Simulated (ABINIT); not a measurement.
# NbW (Fm-3m) in ABINIT: equation of state

How stiff is NbW in PBE, and what volume does it want? The cell is scaled to several volumes.

Program: ABINIT 10.8.3 (patched build). These are calculated values, not measurements. Logs are shortened: lines on timing, memory, paths and dates and some standing lists are left out, and cuts for length are marked. The log counts tension as positive stress, the text compression.

**1. The crystal as given**

It takes space group Fm-3m (No. 225, cubic). Conventional cell: a = 5.347 Å, b = 5.347 Å, c = 5.347 Å, α = 90.00°, β = 90.00°, γ = 90.00°. Nb (site symmetry m-3m) is surrounded by 6 W at 2.67 Å. W (site symmetry m-3m) has 6 Nb at 2.67 Å as nearest neighbours.

The cell was built by a generator and needn't be a form met in nature.

**2. Equation of state, PBE**

Input file run.abi:

```
# Datasets: one volume each
ndtset 7
getwfk -1
scalecart1 3*0.9795861087
scalecart2 3*0.9864848297
scalecart3 3*0.9932883884
scalecart4 3*1.0000000000
scalecart5 3*1.0066227096
scalecart6 3*1.0131594038
scalecart7 3*1.0196128224

# Pseudopotentials
pp_dirpath "./"
pseudos "Nb.GGA_PBE-JTH.xml, W.GGA_PBE-JTH.xml"

# Structure
acell 7.1442869964 7.1442869964 7.1442869964
rprim
     0.0000000000     0.7071067812     0.7071067812
     0.7071067812     0.0000000000     0.7071067812
     0.7071067812     0.7071067812     0.0000000000
ntypat 2
znucl 41 74
natom 2
typat 1 2
xred
     0.0000000000     0.0000000000     0.0000000000
     0.5000000000     0.5000000000     0.5000000000

# Plane-wave basis
ecut 16.0
pawecutdg 32.0
pawxcdev 0

# k points
kptopt 1
ngkpt 9 9 9
nshiftk 1
shiftk 0.0 0.0 0.0

# Exchange and correlation
ixc 11

# Bands and occupations
nband 18
occopt 3
tsmear 0.05 eV

# SCF cycle
nstep 100
tolvrs 1.0e-9

# Output
iomode 3
prtwf 1
prtden 0
prteig 0
prtebands 0
enunit 2
```

Potentials or basis: JTH PAW PBE v2.0.

The run is started by

```
$ abinit run.abi > log 2>&1
```

run.abo:

```text
.Version 10.8.3 of ABINIT
 DATASET    1 : space group Fm -3 m (#225); Bravais cF (face-center cubic)
================================================================================
 Values of the parameters that define the memory need for DATASET  1.
     intxc =       0    ionmov =       0      iscf =      17    lmnmax =      18
     lnmax =       6     mgfft =      27  mpssoang =       3    mqgrid =    3001
     natom =       2  nloc_mem =       2    nspden =       1   nspinor =       1
    nsppol =       1      nsym =      48    n1xccc =       1    ntypat =       2
    occopt =       3   xclevel =       2
       mpw =         751          nfft =       19683          nkpt =          35
 PAW method is used; the additional fine FFT grid is defined by:
   mgfftf=        36    nfftf =     46656
================================================================================
================================================================================
[... 71 lines left out ...]
 DATASET    7 : space group Fm -3 m (#225); Bravais cF (face-center cubic)
================================================================================
 Values of the parameters that define the memory need for DATASET  7.
     intxc =       0    ionmov =       0      iscf =      17    lmnmax =      18
     lnmax =       6     mgfft =      30  mpssoang =       3    mqgrid =    3001
     natom =       2  nloc_mem =       2    nspden =       1   nspinor =       1
    nsppol =       1      nsym =      48    n1xccc =       1    ntypat =       2
    occopt =       3   xclevel =       2
       mpw =         857          nfft =       27000          nkpt =          35
 PAW method is used; the additional fine FFT grid is defined by:
   mgfftf=        40    nfftf =     64000
================================================================================
================================================================================

--------------------------------------------------------------------------------
------------- Echo of variables that govern the present computation ------------
--------------------------------------------------------------------------------
 -outvars: echo values of preprocessed input variables --------
            acell      7.1442869964E+00  7.1442869964E+00  7.1442869964E+00 Bohr
              amu      9.29063800E+01  1.83850000E+02
             ecut      1.60000000E+01 Hartree
           enunit           2
           getwfk          -1
              ixc          11
           jdtset        1    2    3    4    5    6    7
         kptrlatt        9    0    0      0    9    0      0    0    9
          kptrlen1     6.29859987E+01
          kptrlen2     6.34295767E+01
          kptrlen3     6.38670359E+01
          kptrlen4     6.42985830E+01
          kptrlen5     6.47244138E+01
          kptrlen6     6.51447140E+01
          kptrlen7     6.55596597E+01
            natom           2
            nband          18
           ndtset           7
            ngfft1         27      27      27
            ngfft2         27      27      27
            ngfft3         27      27      27
            ngfft4         27      27      27
            ngfft5         27      27      27
            ngfft6         30      30      30
            ngfft7         30      30      30
          ngfftdg1         36      36      36
          ngfftdg2         36      36      36
          ngfftdg3         40      40      40
          ngfftdg4         40      40      40
          ngfftdg5         40      40      40
          ngfftdg6         40      40      40
          ngfftdg7         40      40      40
             nkpt          35
            nstep         100
             nsym          48
           ntypat           2
           occopt           3
        pawecutdg      3.20000000E+01 Hartree
         pawxcdev           0
           prtden           0
        prtebands           0
           prteig           0
            rprim1     0.0000000000E+00  6.9267198023E-01  6.9267198023E-01
                       6.9267198023E-01  0.0000000000E+00  6.9267198023E-01
                       6.9267198023E-01  6.9267198023E-01  0.0000000000E+00
            rprim2     0.0000000000E+00  6.9755011263E-01  6.9755011263E-01
                       6.9755011263E-01  0.0000000000E+00  6.9755011263E-01
                       6.9755011263E-01  6.9755011263E-01  0.0000000000E+00
            rprim3     0.0000000000E+00  7.0236095512E-01  7.0236095512E-01
                       7.0236095512E-01  0.0000000000E+00  7.0236095512E-01
                       7.0236095512E-01  7.0236095512E-01  0.0000000000E+00
            rprim4     0.0000000000E+00  7.0710678120E-01  7.0710678120E-01
                       7.0710678120E-01  0.0000000000E+00  7.0710678120E-01
                       7.0710678120E-01  7.0710678120E-01  0.0000000000E+00
            rprim5     0.0000000000E+00  7.1178974407E-01  7.1178974407E-01
                       7.1178974407E-01  0.0000000000E+00  7.1178974407E-01
                       7.1178974407E-01  7.1178974407E-01  0.0000000000E+00
            rprim6     0.0000000000E+00  7.1641188486E-01  7.1641188486E-01
                       7.1641188486E-01  0.0000000000E+00  7.1641188486E-01
                       7.1641188486E-01  7.1641188486E-01  0.0000000000E+00
            rprim7     0.0000000000E+00  7.2097514092E-01  7.2097514092E-01
                       7.2097514092E-01  0.0000000000E+00  7.2097514092E-01
                       7.2097514092E-01  7.2097514092E-01  0.0000000000E+00
          spgroup         225
           tolvrs      1.00000000E-09
           tsmear      1.83746611E-03 Hartree
            typat      1  2
           useylm           1
           xangst1     0.0000000000E+00  0.0000000000E+00  0.0000000000E+00
                       2.6187114383E+00  2.6187114383E+00  2.6187114383E+00
           xangst2     0.0000000000E+00  0.0000000000E+00  0.0000000000E+00
                       2.6371536757E+00  2.6371536757E+00  2.6371536757E+00
           xangst3     0.0000000000E+00  0.0000000000E+00  0.0000000000E+00
                       2.6553415173E+00  2.6553415173E+00  2.6553415173E+00
           xangst4     0.0000000000E+00  0.0000000000E+00  0.0000000000E+00
                       2.6732835583E+00  2.6732835583E+00  2.6732835583E+00
           xangst5     0.0000000000E+00  0.0000000000E+00  0.0000000000E+00
                       2.6909879389E+00  2.6909879389E+00  2.6909879389E+00
           xangst6     0.0000000000E+00  0.0000000000E+00  0.0000000000E+00
                       2.7084623761E+00  2.7084623761E+00  2.7084623761E+00
           xangst7     0.0000000000E+00  0.0000000000E+00  0.0000000000E+00
                       2.7257141939E+00  2.7257141939E+00  2.7257141939E+00
            xcart1     0.0000000000E+00  0.0000000000E+00  0.0000000000E+00
                       4.9486474211E+00  4.9486474211E+00  4.9486474211E+00
            xcart2     0.0000000000E+00  0.0000000000E+00  0.0000000000E+00
                       4.9834981990E+00  4.9834981990E+00  4.9834981990E+00
            xcart3     0.0000000000E+00  0.0000000000E+00  0.0000000000E+00
                       5.0178682385E+00  5.0178682385E+00  5.0178682385E+00
            xcart4     0.0000000000E+00  0.0000000000E+00  0.0000000000E+00
                       5.0517737820E+00  5.0517737820E+00  5.0517737820E+00
            xcart5     0.0000000000E+00  0.0000000000E+00  0.0000000000E+00
                       5.0852302127E+00  5.0852302127E+00  5.0852302127E+00
            xcart6     0.0000000000E+00  0.0000000000E+00  0.0000000000E+00
                       5.1182521131E+00  5.1182521131E+00  5.1182521131E+00
            xcart7     0.0000000000E+00  0.0000000000E+00  0.0000000000E+00
                       5.1508533240E+00  5.1508533240E+00  5.1508533240E+00
             xred      0.0000000000E+00  0.0000000000E+00  0.0000000000E+00
                       5.0000000000E-01  5.0000000000E-01  5.0000000000E-01
            znucl       41.00000   74.00000

================================================================================

 chkinp: Checking input parameters for consistency, jdtset=   1.

 chkinp: Checking input parameters for consistency, jdtset=   2.

 chkinp: Checking input parameters for consistency, jdtset=   3.

 chkinp: Checking input parameters for consistency, jdtset=   4.
[... 31 lines left out ...]
 getcut: wavevector=  0.0000  0.0000  0.0000  ngfft=  27  27  27
         ecut(hartree)=     16.000   => boxcut(ratio)=   2.06628

 Fine grid specifications (used for densities):

 getcut: wavevector=  0.0000  0.0000  0.0000  ngfft=  36  36  36
         ecut(hartree)=     32.000   => boxcut(ratio)=   2.02004

--- Pseudopotential description ------------------------------------------------
- pspini: atom type   1  psp file is ./Nb.GGA_PBE-JTH.xml
 Pseudopotential format is: paw10
 basis_size (lnmax)=  6 (lmn_size= 18), orbitals=   0   0   1   1   2   2
 Spheres core radius: rc_sph= 2.22094190
 Shapefunction is BESSEL type: shapef(r,l)=aa(1,l)*jl(q(1,l)*r)+aa(2,l)*jl(q(2,l)*r)
 Radius for shape functions =  1.90969629
 Compensation charge density is not taken into account in XC energy/potential

- pspini: atom type   2  psp file is ./W.GGA_PBE-JTH.xml
 Pseudopotential format is: paw10
 basis_size (lnmax)=  6 (lmn_size= 18), orbitals=   0   0   1   1   2   2
 Spheres core radius: rc_sph= 2.41188978
 Shapefunction is BESSEL type: shapef(r,l)=aa(1,l)*jl(q(1,l)*r)+aa(2,l)*jl(q(2,l)*r)
 Radius for shape functions =  2.10354610
 Compensation charge density is not taken into account in XC energy/potential

   1.69376780E+03                                ecore*ucvol(ha*bohr**3)
--------------------------------------------------------------------------------

================================================================================

--- !BeginCycle
iteration_state: {dtset: 1, }
solver: {iscf: 17, nstep: 100, nline: 4, wfoptalg: 10, }
tolerances: {tolvrs: 1.00E-09, }
...

     iter   Etot(hartree)      deltaE(h)  residm     nres2
 ETOT  1  -124.23040207697    -1.242E+02 6.825E+00 7.980E+00
 ETOT  2  -126.50604458176    -2.276E+00 3.314E-02 1.093E+01
 ETOT  3  -126.47338350520     3.266E-02 2.776E-02 9.659E-01
 ETOT  4  -126.47306917330     3.143E-04 1.597E-02 3.312E-01
 ETOT  5  -126.47241425662     6.549E-04 1.269E-02 5.624E-03
 ETOT  6  -126.47245725051    -4.299E-05 2.505E-03 4.003E-03
 ETOT  7  -126.47244491099     1.234E-05 1.213E-03 1.738E-04
 ETOT  8  -126.47244592186    -1.011E-06 6.311E-04 1.308E-04
 ETOT  9  -126.47244534696     5.749E-07 6.433E-04 1.946E-07
 ETOT 10  -126.47244537737    -3.041E-08 5.393E-04 1.945E-07
 ETOT 11  -126.47244537730     6.595E-11 4.716E-04 3.139E-08
[... 1312 lines left out ...]
 Cartesian components of stress tensor (hartree/bohr^3)
  sigma(1 1)=  2.88880114E-04  sigma(3 2)=  0.00000000E+00
  sigma(2 2)=  2.88880114E-04  sigma(3 1)=  0.00000000E+00
  sigma(3 3)=  2.88880114E-04  sigma(2 1)=  0.00000000E+00

-Cartesian components of stress tensor (GPa)         [Pressure= -8.4991E+00 GPa]
- sigma(1 1)=  8.49914638E+00  sigma(3 2)=  0.00000000E+00
- sigma(2 2)=  8.49914638E+00  sigma(3 1)=  0.00000000E+00
- sigma(3 3)=  8.49914638E+00  sigma(2 1)=  0.00000000E+00

== END DATASET(S) ==============================================================
================================================================================

 -outvars: echo values of variables after computation  --------
            acell      7.1442869964E+00  7.1442869964E+00  7.1442869964E+00 Bohr
           etotal1    -1.2647244538E+02
           etotal2    -1.2647440744E+02
           etotal3    -1.2647562430E+02
           etotal4    -1.2647614349E+02
           etotal5    -1.2647604739E+02
           etotal6    -1.2647540723E+02
           etotal7    -1.2647425771E+02
            fcart1    -0.0000000000E+00 -0.0000000000E+00 -0.0000000000E+00
                      -0.0000000000E+00 -0.0000000000E+00 -0.0000000000E+00
            fcart2    -0.0000000000E+00 -0.0000000000E+00 -0.0000000000E+00
                      -0.0000000000E+00 -0.0000000000E+00 -0.0000000000E+00
            fcart3    -0.0000000000E+00 -0.0000000000E+00 -0.0000000000E+00
                      -0.0000000000E+00 -0.0000000000E+00 -0.0000000000E+00
            fcart4    -0.0000000000E+00 -0.0000000000E+00 -0.0000000000E+00
                      -0.0000000000E+00 -0.0000000000E+00 -0.0000000000E+00
            fcart5    -0.0000000000E+00 -0.0000000000E+00 -0.0000000000E+00
                      -0.0000000000E+00 -0.0000000000E+00 -0.0000000000E+00
            fcart6    -0.0000000000E+00 -0.0000000000E+00 -0.0000000000E+00
                      -0.0000000000E+00 -0.0000000000E+00 -0.0000000000E+00
            fcart7    -0.0000000000E+00 -0.0000000000E+00 -0.0000000000E+00
                      -0.0000000000E+00 -0.0000000000E+00 -0.0000000000E+00
            rprim1     0.0000000000E+00  6.9267198023E-01  6.9267198023E-01
[... 30 lines left out ...]
           strten6     1.9671633619E-04  1.9671633619E-04  1.9671633619E-04
                       0.0000000000E+00  0.0000000000E+00  0.0000000000E+00
           strten7     2.8888011392E-04  2.8888011392E-04  2.8888011392E-04
                       0.0000000000E+00  0.0000000000E+00  0.0000000000E+00
           xangst1     0.0000000000E+00  0.0000000000E+00  0.0000000000E+00
                       2.6187114383E+00  2.6187114383E+00  2.6187114383E+00
           xangst2     0.0000000000E+00  0.0000000000E+00  0.0000000000E+00
                       2.6371536757E+00  2.6371536757E+00  2.6371536757E+00
           xangst3     0.0000000000E+00  0.0000000000E+00  0.0000000000E+00
                       2.6553415173E+00  2.6553415173E+00  2.6553415173E+00
           xangst4     0.0000000000E+00  0.0000000000E+00  0.0000000000E+00
                       2.6732835583E+00  2.6732835583E+00  2.6732835583E+00
           xangst5     0.0000000000E+00  0.0000000000E+00  0.0000000000E+00
                       2.6909879389E+00  2.6909879389E+00  2.6909879389E+00
           xangst6     0.0000000000E+00  0.0000000000E+00  0.0000000000E+00
                       2.7084623761E+00  2.7084623761E+00  2.7084623761E+00
           xangst7     0.0000000000E+00  0.0000000000E+00  0.0000000000E+00
                       2.7257141939E+00  2.7257141939E+00  2.7257141939E+00
             xred      0.0000000000E+00  0.0000000000E+00  0.0000000000E+00
                       5.0000000000E-01  5.0000000000E-01  5.0000000000E-01
 Calculation completed.
```

Run time: 2.2 min. Hardware: 1 thread of Arm Neoverse V1, shared host; peak memory 0.14 GiB.

What came out:

```
Equilibrium volume                      : 19.23 Å³/atom
Bulk modulus                            : 171 GPa
Pressure derivative of the bulk modulus : 4.3
```

Energy against volume, from the lowest point:
```tsv
volume (Å³/atom)	energy (meV/atom)
17.958	50.32
18.340	23.62
18.722	7.06
19.104	0.00
19.487	1.31
19.869	10.02
20.251	25.66
```

Caveat: pressures at fixed basis lie under the slope of the energies. Spin-orbit coupling is left out, which matters for the levels of W.
